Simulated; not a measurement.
## Zn, simple cubic: geometry optimisation

All numbers below come from DFT, PBE, plane waves (420 eV) with PAW, scalar-relativistic.

k-point mesh 12×12×12, Fermi-Dirac smearing 0.1 eV, no spin polarisation. Cell and atoms relax.

Starting structure:

```
CELL_PARAMETERS angstrom
2.54208 0.00000 0.00000
0.00000 2.54208 0.00000
0.00000 0.00000 2.54208
ATOMIC_POSITIONS crystal
Zn 0.00000 0.00000 0.00000
```

Question: The pressure at the start is 6.3 GPa. By how much does the volume change?

Answer: From 16.43 to 18.17 Å³ per atom, 10.6 %. The final cell has a = 2.629 Å.

Question: How much energy does the relaxation gain?

Answer: 30.6 meV per atom.

The PBE relaxation behind this took 8.8 s on one thread (processor not recorded). The program was a development build.
